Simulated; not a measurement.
# An added B started as a split pair with an As atom in zincblende GaAs, 65 atoms, charge +2

All numbers come from an electronic-structure code (PAW, plane waves, no spin–orbit coupling) at the single k point (¼, ¼, ¼) without its symmetry partners. The atoms were relaxed with PBEsol in a fixed cell; other functionals are single points on those atoms unless said otherwise. The valence top and gap of the host come from its small cell on a dense mesh, with the band extrema sought between the mesh points, lined up by the mean potential, PBEsol gap 0.42 eV, r²SCAN gap 0.99 eV. The charge correction uses an assumed dielectric constant of 12.9.

Cell: a = 11.320 Å, b = 11.320 Å, c = 11.320 Å, α = 90.00°, β = 90.00°, γ = 90.00°.

Nearest atoms after relaxation, from the placed atom (for vacancies from the middle of the vacant sites): As at 1.86 Å, Ga at 2.03 Å, Ga at 2.48 Å, Ga at 3.07 Å, Ga at 3.07 Å, As at 3.60 Å.

Chemical potentials μ are those of reference phases of the elements at zero temperature by the same functional (the usual solids, diamond for C, grey Sn, and the molecules H2, N2, O2, F2, Cl2, Br2 and S8).

| functional | E(defect) − E(host) − Σ nμ + q·E_VBM (eV) | monopole (eV) | alignment (eV) | formation energy at E_F = VBM (eV) | moment (μB) | wall time, shared host |
| --- | --- | --- | --- | --- | --- | --- |
| PBEsol | 3.66 | 0.56 | -0.02 | 4.20 | 0.5 | 16 s on NVIDIA GB200 (relaxation) |

Q: Estimate the formation energy and moment that r²SCAN gives on these atoms.

A: 4.38 eV at E_F = VBM (3.83 eV before the monopole term 0.56 eV and the alignment -0.01 eV), moment 0.9 μB.

Q: How does the monopole term follow by hand for this cubic cell?

A: q²·α·e²/(4πε₀)/(2εL) with the Madelung constant α = 2.837 and e²/4πε₀ = 14.40 eV·Å: 4 × 2.837 × 14.40 / (2 × 12.9 × 11.320) = 0.56 eV.

r²SCAN one-electron levels near the gap (the ten most localised at most), from the host's valence top, not corrected for the charge's images:

| level (eV) | spin | filling | atoms sharing it | element of the atom with most weight |
| --- | --- | --- | --- | --- |
| -0.23 | up | 1.00 | 52.7 | spread |
| -0.22 | down | 0.99 | 52.8 | spread |
| -0.21 | up | 0.98 | 52.9 | spread |
| -0.14 | down | 0.03 | 52.9 | spread |
| 1.28 | up | 0.00 | 10.1 | B |
| 1.29 | down | 0.00 | 10.2 | B |

The charge may sit partly in a band of the host, at the cell's one k point and not at the band edge; then the formation energy is too high and the charge correction doesn't apply as it stands.

All elements are taken at their own reference at once; growth conditions shift these energies, within the limits that competing phases set.

One k point and a cell of this size can leave errors of several tenths of an eV in such numbers.
